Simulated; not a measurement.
# ZrB2 (AlB2 type): response to moved atoms and strain, part 2 of 2

Aim: move atoms of ZrB2 (AlB2 type) or strain its cell, and read the forces, the stress and the rise in energy.

DFT PBE, scalar-relativistic, plane waves, PAW.

### Step 5. Strain e5 = +0.03, atoms carried along

input.yaml reads:

```yaml
crystal:
  lattice:
    - [3.1709581027, 0.0, 0.0475643715]
    - [-1.5854790513, 2.7461302713, -0.0237821858]
    - [0.053141894, 0.0, 3.5427929303]
  atoms:
    - { symbol: Zr, position: [0.0, 0.0, 0.0] }
    - { symbol: B, position: [0.3333333333, 0.6666666667, 0.5] }
    - { symbol: B, position: [0.6666666667, 0.3333333333, 0.5] }
basis:
  ecutwfc: 420
  ecutrho_ratio: 4
kpoints:
  mp_grid: { grid: [12, 12, 10] }
hamiltonian:
  xc: pbe
scf:
  occupations: { method: gaussian, width: 0.05 }
output:
  forces: true
  stress: true
  eigenvalues: true
```

The run is started by

```
dft run input.yaml --threads 2 --pin off --max-ram 2662MiB --backend cpu --events-out ev --progress --plain --runs-dir out
```

What it wrote, cut to the lines that bear on the results:

```text
Warning: RAYON_NUM_THREADS=2 ignored (pool sized by the plan → 2); use --threads N
[...]
Pseudopotentials: kind: paw
Pseudopotential: Zr, paw, valence charge 12, recommended cutoff 420 eV (normal), Zr.paw
Pseudopotential: B, paw, valence charge 3, recommended cutoff 420 eV (normal), B.paw
Functional definition: PBE
[...]
Crystal: 3 atoms, lattice volume = 30.843 Å³
Basis set: ecut = 420 eV, 585 PW (Γ), exchange–correlation on 48×48×48 points (8 copies of the dense FFT grid, shifted against one another)
Bands: 13, of which v1, the nominal top of the filled ones, is band 9 counted from 1 (8 counted from 0)
Symmetry: 4 space group operations
Space group: C2/m (ITA 12), of the structure as read, at distance tolerance 3.1e-5 Å
k-points: 398 of 1440
[...]
SCF iter   1: F=—  HF=-4498.701598 eV  |F-HF|=—  |Δ(HF+E_count)|=         —  Δρ=1.51e-3  dr2=4.92e-4  ethr=1.77e-3  ⟨swp⟩=4.9  Hψ=25253  notcnv=0
[...]
SCF iter   6: F=-4498.701575 eV  HF=-4498.701575 eV  |F-HF|=7.56e-8  |Δ(HF+E_count)|=   3.13e-7  Δρ=2.11e-5  dr2=9.62e-8  ethr=5.56e-10  ⟨swp⟩=2.5  Hψ=19407  notcnv=0
[...]
SCF converged after 6 iterations
Free energy (F): -4498.701575 eV
[...]
E sigma→0 (E₀):  -4498.701410 eV
Entropy (-TS):   -0.000329 eV (-0.110 meV/atom)
Fermi energy:    15.823289 eV
[...]
--- Forces (eV/Å), atoms counted from 1 ---
  atom   1  Zr     0.00000000     0.00000000    -0.00000000
  atom   2  B     -0.00000000    -0.00902139     0.00000000
  atom   3  B      0.00000000     0.00902139    -0.00000000
[...]
--- Stress (GPa, compression-positive) ---
        0.287245      -0.000000      -7.364592
       -0.000000       0.056771       0.000000
       -7.364592       0.000000       0.408992
  P = ⅓ Tr σ = 0.2510 GPa (2.510 kbar)
--- Band table (eV; the first three rows and the last of 398) ---
  k-point 0: bands = ["-32.8974", "-11.0867", "-10.5336", "-10.5329", "3.0247", "13.1292", "13.1346", "13.1628", "13.3816", "19.0511", "19.0611", "19.9070", "19.9520"]
[...]
```

Run time: 6.7 s. Hardware: 2 threads of Arm Neoverse N1, shared host; peak memory 0.43 GiB.

Result: volume 10.281 Å³/atom, pressure 0.25 GPa, a metal on this mesh.

### Step 6. All atoms moved at random (σ = 0.1 Å), cell strained at random (1 %)

input.yaml reads:

```yaml
crystal:
  lattice:
    - [3.1912865406, 0.0023756819, -0.0174060692]
    - [-1.5935858694, 2.7120972887, -0.0168108337]
    - [-0.0194471503, -0.0329155369, 3.5070123659]
  atoms:
    - { symbol: Zr, position: [0.000736007, -0.0087751278, 0.0236286336] }
    - { symbol: B, position: [0.3236510278, 0.7087756308, 0.4669866984] }
    - { symbol: B, position: [0.6756129653, 0.299999497, 0.5093846679] }
basis:
  ecutwfc: 420
  ecutrho_ratio: 4
kpoints:
  mp_grid: { grid: [12, 12, 10] }
hamiltonian:
  xc: pbe
scf:
  occupations: { method: gaussian, width: 0.05 }
output:
  forces: true
  stress: true
  eigenvalues: true
```

The run is started by

```
dft run input.yaml --threads 2 --pin off --max-ram 2662MiB --backend cpu --events-out ev --progress --plain --runs-dir out
```

What it wrote, cut to the lines that bear on the results:

```text
Warning: RAYON_NUM_THREADS=2 ignored (pool sized by the plan → 2); use --threads N
[...]
Pseudopotentials: kind: paw
Pseudopotential: Zr, paw, valence charge 12, recommended cutoff 420 eV (normal), Zr.paw
Pseudopotential: B, paw, valence charge 3, recommended cutoff 420 eV (normal), B.paw
Functional definition: PBE
[...]
Crystal: 3 atoms, lattice volume = 30.363 Å³
Basis set: ecut = 420 eV, 571 PW (Γ), exchange–correlation on 48×48×48 points (8 copies of the dense FFT grid, shifted against one another)
Bands: 13, of which v1, the nominal top of the filled ones, is band 9 counted from 1 (8 counted from 0)
Symmetry: 1 space group operations
Space group: P1 (ITA 1), of the structure as read, at distance tolerance 3.1e-5 Å
k-points: 724 of 1440 (time reversal used)
[...]
SCF iter   1: F=—  HF=-4498.093365 eV  |F-HF|=—  |Δ(HF+E_count)|=         —  Δρ=2.38e-3  dr2=9.14e-4  ethr=1.77e-3  ⟨swp⟩=5.3  Hψ=47252  notcnv=0
[...]
SCF iter   6: F=-4498.093526 eV  HF=-4498.093526 eV  |F-HF|=5.92e-8  |Δ(HF+E_count)|=   4.46e-8  Δρ=1.41e-5  dr2=8.80e-8  ethr=5.56e-10  ⟨swp⟩=5.2  Hψ=43801  notcnv=0
[...]
SCF converged after 6 iterations
Free energy (F): -4498.093526 eV
[...]
E sigma→0 (E₀):  -4498.093434 eV
Entropy (-TS):   -0.000183 eV (-0.061 meV/atom)
Fermi energy:    15.825702 eV
[...]
--- Forces (eV/Å), atoms counted from 1 ---
  atom   1  Zr    -0.60343276     0.46508922    -1.97185345
  atom   2  B      1.47055534    -3.11598246     1.78281820
  atom   3  B     -0.86713163     2.65088492     0.18901792
[...]
--- Stress (GPa, compression-positive) ---
        9.682549      -6.290531       5.369117
       -6.290532      18.470872       3.127964
        5.369116       3.127964       7.512354
  P = ⅓ Tr σ = 11.8886 GPa (118.886 kbar)
--- Band table (eV; the first three rows and the last of 724) ---
  k-point 0: bands = ["-32.5727", "-10.7831", "-10.2741", "-10.1617", "3.2061", "12.2420", "12.7563", "14.0141", "14.4236", "18.2137", "19.5295", "19.6107", "19.7896"]
[...]
```

It took 21 s on 2 threads of Arm Neoverse N1, shared host; peak memory 0.62 GiB.

Result: volume 10.121 Å³/atom, pressure 11.89 GPa, metallic.

Forces on the atoms, as numbers:

```
atom  x (eV/Å)  y (eV/Å)  z (eV/Å)
 Zr1    -0.603     0.465    -1.972
  B2     1.471    -3.116     1.783
  B3    -0.867     2.651     0.189
```

### Step 7. All atoms moved at random (σ = 0.1 Å), cell strained at random (1 %)

input.yaml reads:

```yaml
crystal:
  lattice:
    - [3.2001063357, -0.038331292, 0.0193508295]
    - [-1.6332490405, 2.8006388807, -0.0065913068]
    - [0.0216199583, 0.0039788192, 3.5155363242]
  atoms:
    - { symbol: Zr, position: [0.0381657873, 0.0053810202, -0.0467669664] }
    - { symbol: B, position: [0.3338655318, 0.6748777889, 0.5415241961] }
    - { symbol: B, position: [0.6279686808, 0.3197411909, 0.5052427702] }
basis:
  ecutwfc: 420
  ecutrho_ratio: 4
kpoints:
  mp_grid: { grid: [12, 12, 10] }
hamiltonian:
  xc: pbe
scf:
  occupations: { method: gaussian, width: 0.05 }
output:
  forces: true
  stress: true
  eigenvalues: true
```

The run is started by

```
dft run input.yaml --threads 2 --pin off --max-ram 2662MiB --backend cpu --events-out ev --progress --plain --runs-dir out
```

What it wrote, cut to the lines that bear on the results:

```text
Warning: RAYON_NUM_THREADS=2 ignored (pool sized by the plan → 2); use --threads N
[...]
Pseudopotentials: kind: paw
Pseudopotential: Zr, paw, valence charge 12, recommended cutoff 420 eV (normal), Zr.paw
Pseudopotential: B, paw, valence charge 3, recommended cutoff 420 eV (normal), B.paw
Functional definition: PBE
[...]
Crystal: 3 atoms, lattice volume = 31.286 Å³
Basis set: ecut = 420 eV, 605 PW (Γ), exchange–correlation on 48×48×48 points (8 copies of the dense FFT grid, shifted against one another)
Bands: 13, of which v1, the nominal top of the filled ones, is band 9 counted from 1 (8 counted from 0)
Symmetry: 1 space group operations
Space group: P1 (ITA 1), of the structure as read, at distance tolerance 3.2e-5 Å
k-points: 724 of 1440 (time reversal used)
[...]
SCF iter   1: F=—  HF=-4497.914126 eV  |F-HF|=—  |Δ(HF+E_count)|=         —  Δρ=3.39e-3  dr2=3.50e-3  ethr=1.77e-3  ⟨swp⟩=5.2  Hψ=46662  notcnv=0
[...]
SCF iter   7: F=-4497.913462 eV  HF=-4497.913462 eV  |F-HF|=6.24e-9  |Δ(HF+E_count)|=   4.12e-8  Δρ=4.94e-6  dr2=7.64e-9  ethr=5.56e-10  ⟨swp⟩=4.0  Hψ=28108  notcnv=0
[...]
SCF converged after 7 iterations
Free energy (F): -4497.913462 eV
[...]
E sigma→0 (E₀):  -4497.913257 eV
Entropy (-TS):   -0.000411 eV (-0.137 meV/atom)
Fermi energy:    15.423634 eV
[...]
--- Forces (eV/Å), atoms counted from 1 ---
  atom   1  Zr    -2.63488997    -0.48453620     3.89597544
  atom   2  B      0.47192754    -0.51895249    -2.51017039
  atom   3  B      2.16293487     1.00348225    -1.38578797
[...]
--- Stress (GPa, compression-positive) ---
        6.959498       7.729860     -12.181982
        7.729860       0.538270      -1.974097
      -12.181982      -1.974097      12.338342
  P = ⅓ Tr σ = 6.6120 GPa (66.120 kbar)
--- Band table (eV; the first three rows and the last of 724) ---
  k-point 0: bands = ["-33.0874", "-11.3127", "-10.8061", "-10.7780", "2.9592", "11.7834", "12.0318", "13.1088", "14.5775", "17.9352", "18.0748", "18.8413", "19.7610"]
[...]
```

Run time: 24 s. Hardware: 2 threads of Arm Neoverse N1, shared host; peak memory 0.62 GiB.

In short: volume 10.429 Å³/atom, pressure 6.61 GPa, metallic.

Forces on the atoms, as numbers:

```
atom  x (eV/Å)  y (eV/Å)  z (eV/Å)
 Zr1    -2.635    -0.485     3.896
  B2     0.472    -0.519    -2.510
  B3     2.163     1.003    -1.386
```

### Step 8. Results

The summary covers parts 1 to 2.

| change | change of free energy (meV/atom) | largest force (eV/Å) | largest change of stress (GPa) |
| --- | --- | --- | --- |
| atom 2 (B) moved 0.2 Å along y | 110.29 | 3.557 | 7.05 |
| atom 1 (Zr) moved 0.08 Å along y | 13.68 | 1.027 | 0.81 |
| strain e5 = -0.02, atoms carried along | 3.11 | 0.005 | 4.86 |
| strain e5 = +0.03, atoms carried along | 7.03 | 0.009 | 7.36 |
| all atoms moved at random (σ = 0.1 Å), cell strained at random (1 %) | 209.71 | 3.879 | 18.51 |
| all atoms moved at random (σ = 0.1 Å), cell strained at random (1 %) | 269.73 | 4.728 | 12.31 |

Moving atom 2 by 0.20 Å meets a restoring force of 3.557 eV/Å along the move, a force constant of about 17.8 eV/Å². Moving atom 1 by 0.08 Å meets a restoring force of 1.027 eV/Å along the move, a force constant of about 12.8 eV/Å². The strain e5 = -0.02 changes that stress component by +4.86 GPa (compression positive), a ratio of 243 GPa; that is a secant over a finite strain with the atoms carried along, not the elastic constant. The strain e5 = +0.03 changes that stress component by -7.36 GPa (compression positive), a ratio of 245 GPa; that is a secant over a finite strain with the atoms carried along, not the elastic constant. No change lowers the energy by more than 0.5 meV/atom; other distortions weren't tried.
